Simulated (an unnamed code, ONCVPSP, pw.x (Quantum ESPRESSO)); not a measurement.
hafnium (Hf): does the ONCV potential hold in the solid?

- Element: Hf (Z = 72)
- Generator: ONCVPSP 4.0.1.1 (patched build)
- Type: optimised norm-conserving Vanderbilt (ONCV)
- Functional: LDA (Perdew-Wang 92)
- Relativity: scalar-relativistic
- Frozen core: [Kr] 4d10 4f14
- Valence charge: 12
- Reference configuration: 5s2 5p6 5d2 6s2
- Partial waves: 5s+6s: rc 1.55 bohr, ncon 4, nbas 8, qcut 6.2 1/bohr, 3 projectors, debl 1.3 Ha; 5p: rc 1.80 bohr, ncon 5, nbas 9, qcut 7.1 1/bohr, 2 projectors, debl 3.2 Ha; 5d: rc 2.35 bohr, ncon 4, nbas 9, qcut 5.8 1/bohr, 2 projectors, debl 0.7 Ha
- Local potential: polynomial inside 1.30 bohr (lpopt 5, dvloc0 -1 Ha)
- Core correction: none

Crystal test: fcc Hf in pw.x 7.5, no spin, 13³ k-points, Fermi–Dirac smearing 0.01 Ry, cutoffs 140/560 Ry. The reference is all-electron LAPW (unnamed code) with the same functional, mesh and smearing; V0 and B0 come from Birch–Murnaghan fits to the pressures at five volumes. Errors are pseudo minus all-electron; Δ is the rms difference of the E(V) curves that follow from these fits, minima aligned, over ±6 % about the mean V0. Mesh and smearing are coarse, so the numbers serve the comparison and aren't converged zero-temperature values; the lattice is a test structure that the element need not adopt.

```
V (Å³/atom)  P all-electron (GPa)  P pseudo (GPa)
     19.718                  6.82            2.99
     20.237                  3.42           -0.03
     20.756                  0.36           -2.75
     21.275                 -2.39           -5.20
     21.794                 -4.85           -7.41
```

All-electron: a0 = 4.367 Å (V0 = 20.82 Å³/atom), B0 = 114.6 GPa.

Pseudopotential: mean pressure error (GPa): -3.15; a0 (Å): 4.325; a0 error (%): -0.95; B0 error (%): -2.5; Δ (meV/atom): 14.7. This is a poor potential for the solid. Atomic configuration tests: 2 of 4 tests not solved or not reliable.

Question: At the middle volume, how do free energy and pressure move when the wave cutoff is lowered (ecutrho kept at four times it)?

Answer:

```tsv
cutoff (Ry)	shift of F (meV/atom)	shift of P (GPa)
63	+14.0	+0.03
84	+9.3	+0.03
112	+4.5	+0.12
```

The run at the middle volume (84 k-points, 6 iterations) took about 41 s on one core of a shared host (Intel(R) Xeon(R) 6975P-C, 96 threads, 744 GiB, load 66).
